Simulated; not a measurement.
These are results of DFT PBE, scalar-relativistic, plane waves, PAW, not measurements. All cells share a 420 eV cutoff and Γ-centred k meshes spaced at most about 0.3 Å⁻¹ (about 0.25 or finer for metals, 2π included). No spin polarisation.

Formation energies are uncorrected and refer to the elements' standard structures at the same level (Cl₂ as a molecule).

All energies are static (0 K, no zero-point motion). The comparison covers the computed candidates alone. The cell is a metal run without spin; a magnetic state may lie lower.

A search for BaBCl3 gave 4 distinct relaxed structures. Coordination counts Cl atoms around B and Ba (those within 1.25 times the shortest such distance or 1.15 times the sum of covalent radii, 1.27 where that leaves under three; the shortest distance is added where it exceeds 1.18 times the sum of covalent radii). Cells relaxed within their symmetry can be saddle points.

Task: What is the best candidate for BaBCl3?

Result: The one with the cubic perovskite type, space group Pm-3m (No. 221), reached from: SrSnO3 type (Pm-3m). It has a = 4.896 Å, 23.5 Å³/atom, no gap on the mesh. Ba has 12 Cl at 3.46 Å; around B lie 6 Cl at 2.45 Å; Cl is surrounded by 2 B at 2.45 Å, 4 Ba at 3.46 Å and 8 Cl at 3.46 Å. Its energy over the elements is −0.90 eV/atom. Whether it is stable depends on the other phases of the system, which aren't compared here. An observed structure of this formula, if there is one, may be missing.

Space group Pm-3m (No. 221). a = 4.896 Å, b = 4.896 Å, c = 4.896 Å, α = 90.00°, β = 90.00°, γ = 90.00°
```tsv
atom	site	symmetry	x	y	z
Ba	1b	m-3m	0.5000	0.5000	0.5000
B	1a	m-3m	0.0000	0.0000	0.0000
Cl	3d	4/mm.m	0.5000	0.0000	0.0000
```

Task: How much higher is the Pm-3m structure with 42.4 Å³/atom and coordination Ba 6, B 12 from 4.2 Å (reached from: Sm3SnN type (Pm-3m))?

Result: 0.48 eV/atom. It has the cubic perovskite type. Its gap on the mesh is 0.73 eV.

Task: How much higher is the P6/mmm structure with 43.3 Å³/atom and coordination Ba 6, B 12 from 4.5 Å (reached from: random cell)?

Result: 0.90 eV/atom. It has no gap on its mesh.
